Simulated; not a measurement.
The elements of this relaxed trial crystal are hidden behind letters.

```
lattice vectors (Å)
   4.1418   -4.3177    0.0000
   4.1418    4.3177    0.0000
   0.0000    0.0000    3.5076
fractional positions
X 0.5000 0.5000 0.0000
Z 0.0000 0.0000 0.5000
Q 0.6536 0.3464 0.5000
Q 0.3464 0.6536 0.5000
Q 0.7528 0.7528 0.0000
Q 0.2472 0.2472 0.0000
```

Level of theory: DFT PBE, scalar-relativistic, plane waves, PAW, and for the lanthanide a 4f-in-core norm-conserving potential. Settings of the last relaxation (6-atom cell): 690 eV, 4×4×6 k points, Gaussian smearing of 0.02 eV, no spin polarisation.

```
Space group                              : Cmmm (No. 65)
Conventional cell                        : a = 8.284 Å, b = 8.635 Å, c = 3.508 Å
Volume per atom                          : 20.91 Å³
Density                                  : 4.76 g/cm³
Energy over the elements                 : −3.234 eV/atom
Gap on the 4×4×6 mesh of the 6-atom cell : 2.62 eV
```

Energies are uncorrected and count from the elements' standard states at the same level.

Task: X is a lanthanide, Z is a p-block element of period 5 and Q is a p-block element of period 2. Which elements are they?

Result: X = Tm, Z = In, Q = F, so the formula is TmInF4. Density times volume gives a mean mass of 4.76 × 20.91/1.6605 = 59.9 u per atom, and this set has 60.0 u. Tm has 6 F at 2.09–2.20 Å; In has 4 F at 2.70 Å, 2 F at 2.99 Å and 2 In at 3.51 Å; F on a site of symmetry m2m has 2 Tm at 2.20 Å, 1 F at 2.65 Å and 1 In at 2.99 Å; 1 more site not described. Other sets within the hints have nearly the same mass, so mass alone doesn't settle it; this one was computed.

No dispersion correction is applied, so the spacing and binding between layers, chains or molecules are poorly described. Kohn–Sham gaps at this level usually fall short of measured ones. A structure relaxed within its symmetry needn't be a true minimum. Another cell of the same search, in C2, lies 74 meV/atom lower, so this cell isn't the stable form at this level.

The lanthanide is trivalent by construction, without f bands, f moments or other valences. The reference runs of the other elements, and any phases without the lanthanide, used 420 eV, which shifts energies against them by under 10 meV/atom. The lanthanide's reference is the lowest of its hcp, dhcp and fcc cells.

Cost: 3 of the runs behind this (PBE cell relaxation; inputs of 6 atoms) needed 56 s to 8.7 min of wall time each, on one thread of Arm Neoverse V1. Launch command: `dft run input.yaml --threads 1 --pin off --max-ram 2816MiB --backend cpu --events-out ev --progress --plain --runs-dir out`. The hosts were shared, and the program was a development build.
